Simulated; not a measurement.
Zr2TiC3 and its competing phases

These are results of an electronic-structure code, DFT PBE, scalar-relativistic, plane waves, PAW, not measurements. Settings: cutoff 420 eV, Γ-centred meshes spaced at most about 0.3 Å⁻¹, and about 0.25 Å⁻¹ or finer for metals (2π included), Gaussian smearing. No spin polarisation.

Energies over the elements count from the elements' standard structures at the same level, with no fitted energy shifts.

Temperature and zero-point effects are left out. The reference form of C is held partly by dispersion forces, which this level lacks.

The competitors are the elements and 10 reference phases of this chemical system (from databases or known types, among them Ti2C, Ti3C2, Ti8C5, TiC, Zr10C9, ZrC, ZrTi, ZrTi2), relaxed at the same level; other known phases may be missing.

The candidate was reached from: Zr and Ti ordered on rock salt sites.

```
Zr Ti C
1.0
    -1.63086    1.63086    6.87581
     1.63086   -1.63086    6.87581
     1.63086    1.63086   -6.87581
Zr Ti C
2 1 3
Direct
  0.83654 0.83654 0.00000
  0.16346 0.16346 0.00000
  0.50000 0.50000 0.00000
  0.66124 0.66124 0.00000
  0.33876 0.33876 0.00000
  0.00000 0.00000 0.00000
```

Question: Is it stable, and against what?

Answer: Not stable. Its formation energy is -0.779 eV/atom. The lowest competing mixture at this composition is this:

```
phase      space group         source  share of atoms  ΔE_f (eV/atom)
  TiC  Fm-3m (No. 225)  textbook type          0.3333          -0.831
  ZrC  Fm-3m (No. 225)  textbook type          0.6667          -0.858
```

The mixture lies at -0.849 eV/atom, and the candidate lies 70 meV/atom above it. The candidate matches no cell in the subsets of the Crystallography Open Database and the Materials Project at hand. It is metastable at best. Checks: no imaginary mode at Γ (other wave vectors untested).
